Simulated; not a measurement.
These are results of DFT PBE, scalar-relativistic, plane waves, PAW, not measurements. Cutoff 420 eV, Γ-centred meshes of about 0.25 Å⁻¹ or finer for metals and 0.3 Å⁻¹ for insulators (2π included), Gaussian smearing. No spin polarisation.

This relaxed Cd3TePb4 cell comes from a structure search over trial cells.

```xyz
8
Lattice="-3.8891 3.8891 3.8891 3.8891 -3.8891 3.8891 3.8891 3.8891 -3.8891" Properties=species:S:1:pos:R:3 pbc="T T T"
Cd    3.8891    0.0000    0.0000
Cd    0.0000    3.8891    0.0000
Cd    0.0000    0.0000    3.8891
Te    0.0000    0.0000    0.0000
Pb    1.9445    1.9445    1.9445
Pb    1.9445    1.9445   -1.9445
Pb    1.9445   -1.9445    1.9445
Pb   -1.9445    1.9445    1.9445
```

Wave vectors count in units of this cell's reciprocal vectors.

Question: Is this structure dynamically stable?

Answer: No. The phonons at Γ go imaginary, to 19i cm⁻¹ at q = (0.00, 0.00, 0.00). (Phonon run: 6×6×6 k mesh, Gaussian smearing of 0.10 eV.) With atoms moved at random and symmetry off, it falls by 33 meV/atom into Fmm2 (No. 42). Conventional cell: a = 8.783 Å, b = 10.004 Å, c = 10.795 Å. Around Cd on a site of symmetry mm2 lie 2 Cd at 2.98 Å and 6 Pb at 3.19–3.33 Å; around Cd on a site of symmetry m lie 1 Cd at 2.98 Å, 1 Te at 3.02 Å, 2 Pb at 3.16 Å, 2 Pb at 3.43 Å, 1 Cd at 3.69 Å, 2 Pb at 3.70 Å, 1 Te at 3.94 Å, 1 Cd at 3.98 Å and 2 Pb at 3.98 Å; around Te lie 2 Cd at 3.02 Å, 4 Pb at 3.40 Å, 4 Pb at 3.74–3.88 Å and 2 Cd at 3.94 Å; Pb on a site of symmetry 2 has 4 Cd at 3.33–3.43 Å, 2 Te at 3.40 Å, 4 Pb at 3.51–3.58 Å, 2 Cd at 3.98 Å and 2 Pb at 4.39 Å; 1 more site not described.

```
CELL_PARAMETERS angstrom
0.00000 5.00191 5.39730
4.39135 0.00000 5.39730
4.39135 5.00191 0.00000
ATOMIC_POSITIONS crystal
Cd 0.48642 0.48642 0.51358
Cd 0.47891 0.05933 0.52109
Cd 0.05933 0.47891 0.94067
Te 0.04710 0.04710 0.95290
Pb 0.98411 0.98411 0.51589
Pb 0.91157 0.54783 0.45217
Pb 0.54783 0.91157 0.08843
Pb 0.48411 0.48411 0.01589
```

Spin–orbit coupling, which can matter for Pb and Te, is left out. Phonons of metals hang on the k mesh and the smearing.

Wall-clock times, where recorded: PBE cell relaxation (2 runs, 8 atoms), 75 s to 11 min each on 1 to 4 threads; PBE phonon run, 10 min on 3 threads. They ran on Intel Xeon at 2.7 GHz. Launch command of the longest: `dft run input.yaml --threads 4 --pin off --max-ram 10240MiB --backend cpu --events-out ev --progress --plain --runs-dir out`. The times give a sense of scale, and aren't a controlled comparison. The hosts were shared, and the program was a development build.
